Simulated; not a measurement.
Computed with an electronic-structure code (plane waves, PAW, 420 eV cutoff): PBE, scalar-relativistic, no spin polarisation, Γ-centred 8×8×4 mesh, 0.05 eV Gaussian smearing; PAW files: the program's generated set soft_2.

A crystal of composition XSb, relaxed at this level of theory, gives this pattern between 10° and 80°.

Cu Kα1 powder pattern (kinematic, no thermal factors).
```
2θ (°)  relative intensity
 22.43                  17
 25.05                  54
 31.70                 100
 39.38                  48
 40.63                  15
 45.09                  11
 45.79                   3
 47.24                   9
 50.92                   4
 51.41                  25
 57.87                   5
 61.38                  25
 61.95                   2
 62.29                   4
 63.14                   8
 66.22                   2
 66.62                  23
 71.41                   8
 72.25                   5
 74.76                   8
 76.23                   2
 79.85                   2
```

Problem. Which lattice and cell does the pattern come from?

Solution. Hexagonal, space group P6_3/mmc (No. 194), a = 4.572 Å, b = 4.572 Å, c = 8.037 Å, α = 90.00°, β = 90.00°, γ = 120.00°. The line positions fix the lattice at most, not the space group, and lines under 1 % of the strongest aren't listed; this is the group of the computed cell.

A compound XSb has these computed properties.

| Item | Value |
| --- | --- |
| Band gap | zero (semimetal) |
| Density of states at the Fermi level | about 0.05 states/(eV·atom) (so small a value isn't resolved on this mesh) |
| Bader charges | X 1.49; Sb -1.49 e |
| f electrons (orthogonalised atomic orbitals) | X 0.19 |
| Formation energy from the elements (0 K, uncorrected) | -1.13 eV/atom |
| Bulk modulus (Birch–Murnaghan) | 49 GPa |
| Pressure derivative B0′ | 4.1 |

Sites: X on 2a, Sb on 2c.

Problem. Which element is X?
A. La
B. Ba
C. Cs
D. Ce

Solution. A. X is La, so the compound is LaSb.

The start was a prototype's sites filled with these elements. The Crystallography Open Database lists the compound in space group Fm-3m (rock salt), so this is a trial structure.

For elements this heavy, spin–orbit coupling would shift levels and gaps; it isn't included here.

Wall-clock times with 4 atoms in the input, where recorded: PBE fixed-volume relaxation (7 runs), 11 to 18 s each; PBE single point, 37 s. They ran on 2 threads of Arm Neoverse V2. Launch command: `dft run input.yaml --threads 2 --pin off --max-ram 2662MiB --backend cpu --events-out ev --progress --plain --runs-dir out`. This isn't a like-for-like benchmark. The hosts were shared, and the program was a development build.
